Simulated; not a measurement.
Computed with DFT PBE, scalar-relativistic, plane waves, PAW. Settings: cutoff 420 eV, Γ-centred meshes spaced at most about 0.3 Å⁻¹, and about 0.25 Å⁻¹ or finer for metals (2π included), Gaussian smearing. No spin polarisation.

Each guess is relaxed in cell and atoms at zero pressure, on a coarse mesh first where it starts far from rest and then on a converged one. The steps can't lower the symmetry of the start, but it can rise. Energies are static (0 K, no zero-point motion).

Two unrelaxed guesses for Si3AsF:

Guess 1.

```
Si As F
1.0
     4.05056    0.00000    0.00000
     0.00000    4.05056    0.00000
     0.00000    0.00000    4.05056
Si As F
3 1 1
Direct
  0.50000 0.00000 0.00000
  0.00000 0.50000 0.00000
  0.00000 0.00000 0.50000
  0.00000 0.00000 0.00000
  0.50000 0.50000 0.50000
```

Guess 2.

```
Si As F
1.0
     2.79961    1.61635    3.19882
    -2.79961    1.61635    3.19882
     0.00000   -3.23271    3.19882
Si As F
3 1 1
Direct
  0.50000 0.75143 0.24857
  0.24857 0.50000 0.75143
  0.75143 0.24857 0.50000
  0.00000 0.00000 0.00000
  0.50000 0.50000 0.50000
```

Question: Where do they end, and which end is lower?

Answer: Guess 2 ends lower, by 0.83 eV/atom. Guess 1: Pm-3m at 13.3 Å³/atom → Pm-3m (antiperovskite type) at 23.3 Å³/atom; Guess 2: R32 at 17.4 Å³/atom → R32 at 19.3 Å³/atom. Counting As or Si atoms around F (for each partner element, those within 1.25 times its shortest distance or 1.15 times the sum of covalent radii, where it is the nearest in units of that sum or under 1.3; the shortest distance is added where it is long for a bond), the end of guess 1 has F 12 from 3.5 Å and the end of guess 2 has F 3 from 2.2 Å. The end of guess 2 holds Si–Si chains (shortest 2.47 Å); in the end of guess 1 the shortest Si–Si distance is 3.45 Å. End of guess 1. Conventional cell: a = 4.883 Å. Si is surrounded by 2 As at 2.44 Å, 4 F at 3.45 Å and 8 Si at 3.45 Å; As is surrounded by 6 Si at 2.44 Å; F has 12 Si at 3.45 Å (long contacts). End of guess 2. Conventional cell: a = 6.726 Å, c = 7.402 Å. Around Si lie 1 F at 2.17 Å, 2 Si at 2.47 Å and 2 As at 2.59 Å; As has 6 Si at 2.59 Å; F is surrounded by 3 Si at 2.17 Å.

Ends held by symmetry can be saddle points. Even the lowest of the cells shown lies +0.06 eV/atom against the elements. Some types were kept out of the candidates beforehand, so the set may lack a known form.
